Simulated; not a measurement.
Here is an unrelaxed guess for CdSe3S.

```
Cd Se S
1.0
     4.74985    0.00000    0.00000
     0.00000    4.74985    0.00000
     0.00000    0.00000    4.74985
Cd Se S
1 3 1
Direct
  0.00000 0.00000 0.00000
  0.00000 0.50000 0.50000
  0.50000 0.50000 0.00000
  0.50000 0.00000 0.50000
  0.50000 0.50000 0.50000
```

All numbers below come from an electronic-structure code, DFT PBE, scalar-relativistic, plane waves, PAW. Cutoff 420 eV; k points 4×4×4 on the computed 5-atom cell (Γ-centred); Gaussian smearing, width 0.10 eV; no spin polarisation.

The zero of energy is the elements' standard structures at the same level; no fitted shifts are applied.

**Question.** What does a single point on this coarse mesh give?

**Answer.** The pressure is 6.8 GPa (it wants to expand), the largest force is 0.00 eV/Å (symmetry fixes the atoms), and the energy is +0.44 eV/atom against the elements. The shortest distance is 2.37 Å.

**Question.** Is it a good guess?

**Answer.** A fair one: relaxing gains under 0.1 eV/atom (the start's value is from the coarse mesh, so the gain is rough) in 8 ionic steps and ends at +0.40 eV/atom on the finer mesh. The symmetry stays Pm-3m (No. 221). The end has the antiperovskite type. The volume per atom grows by 9.7 %, from 21.4 to 23.5 Å³. The shortest distance goes from 2.37 Å (Se–S) to 2.45 Å (Se–S). Conventional cell: a = 4.899 Å. Cd has 12 Se at 3.46 Å; Se is surrounded by 2 S at 2.45 Å, 4 Cd at 3.46 Å and 8 Se at 3.46 Å; around S lie 6 Se at 2.45 Å.

The last run used an 8×8×8 mesh for its 5-atom cell and Gaussian smearing of 0.10 eV. The cell is a metal run without spin; a magnetic state may lie lower. The reference forms of S and Se are held partly by dispersion forces, which this level lacks. The relaxation can't lower the symmetry of the start, and the grade says only how near the guess is to its own end. Symmetry constrained the relaxation, so the result can be a saddle point. Another cell of CdSe3S relaxed alike, in P4mm, lies 171 meV/atom lower, so this cell isn't the stable form at this level.

Wall time of the runs with 5 atoms in the input, where recorded: PBE single point, 3 s; PBE cell relaxation (3 runs), 14 s to 4.4 min each. They ran on one thread of Intel Xeon Platinum 8259CL (Skylake/Cascade Lake). Launch command: `dft run input.yaml --threads 1 --pin off --max-ram 2560MiB --backend cpu --events-out ev --progress --plain --runs-dir out`. The times give a sense of scale, and aren't a controlled comparison. The hosts were shared with other jobs. The program was a development build.
